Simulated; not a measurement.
Theory: DFT PBE, scalar-relativistic, plane waves, PAW. Several structures of RbIr3 were relaxed, and the powder pattern of one of them was computed from 10° to 70° in 2θ (λ = 1.5406 Å; lines under 1 % are left out).

Cu Kα1 powder pattern (kinematic, no thermal factors).
```
2θ (°)  relative intensity
 13.08                 100
 22.76                   4
 26.34                   4
 33.16                  34
 35.08                  14
 39.97                   3
 40.20                  11
 40.60                   9
 42.45                  12
 44.98                  27
 46.69                   1
 48.50                   3
 48.70                   1
 52.88                  24
 54.22                   2
 54.40                   8
 57.98                   2
 58.29                   3
 59.55                   2
 64.76                   3
 68.61                   4
 69.61                   2
```

Problem. Which structure gives it?
A.

```cif
data_structure
_symmetry_space_group_name_H-M 'P6_3/mmc'
_symmetry_Int_Tables_number 194
_cell_length_a 7.8079
_cell_length_b 7.8079
_cell_length_c 4.4826
_cell_angle_alpha 90.000
_cell_angle_beta 90.000
_cell_angle_gamma 120.000
_cell_volume 236.66
loop_
_atom_site_label
_atom_site_type_symbol
_atom_site_symmetry_multiplicity
_atom_site_Wyckoff_symbol
_atom_site_fract_x
_atom_site_fract_y
_atom_site_fract_z
_atom_site_occupancy
Rb1 Rb 2 c 0.33333 0.66667 0.25000 1
Ir1 Ir 6 h 0.89326 0.78652 0.25000 1
```

B.

```cif
data_structure
_symmetry_space_group_name_H-M 'Pm-3m'
_symmetry_Int_Tables_number 221
_cell_length_a 4.1550
_cell_length_b 4.1550
_cell_length_c 4.1550
_cell_angle_alpha 90.000
_cell_angle_beta 90.000
_cell_angle_gamma 90.000
_cell_volume 71.73
loop_
_atom_site_label
_atom_site_type_symbol
_atom_site_symmetry_multiplicity
_atom_site_Wyckoff_symbol
_atom_site_fract_x
_atom_site_fract_y
_atom_site_fract_z
_atom_site_occupancy
Rb1 Rb 1 a 0.00000 0.00000 0.00000 1
Ir1 Ir 3 c 0.50000 0.00000 0.50000 1
```

C.

```cif
data_structure
_symmetry_space_group_name_H-M 'Fm-3m'
_symmetry_Int_Tables_number 225
_cell_length_a 6.5782
_cell_length_b 6.5782
_cell_length_c 6.5782
_cell_angle_alpha 90.000
_cell_angle_beta 90.000
_cell_angle_gamma 90.000
_cell_volume 284.66
loop_
_atom_site_label
_atom_site_type_symbol
_atom_site_symmetry_multiplicity
_atom_site_Wyckoff_symbol
_atom_site_fract_x
_atom_site_fract_y
_atom_site_fract_z
_atom_site_occupancy
Rb1 Rb 4 a 0.00000 0.00000 0.00000 1
Ir1 Ir 4 b 0.50000 0.00000 0.00000 1
Ir2 Ir 8 c 0.25000 0.75000 0.75000 1
```

Solution. A. Its strongest line, at 2θ = 13.08°, has d = λ/(2 sin θ) = 6.762 Å and is the (1 0 0) reflection of the conventional P6_3/mmc cell with a = 7.808 Å, c = 4.483 Å. The others have their strongest lines at 37.5° (B); 38.7° (C).

The cells needn't be stable.
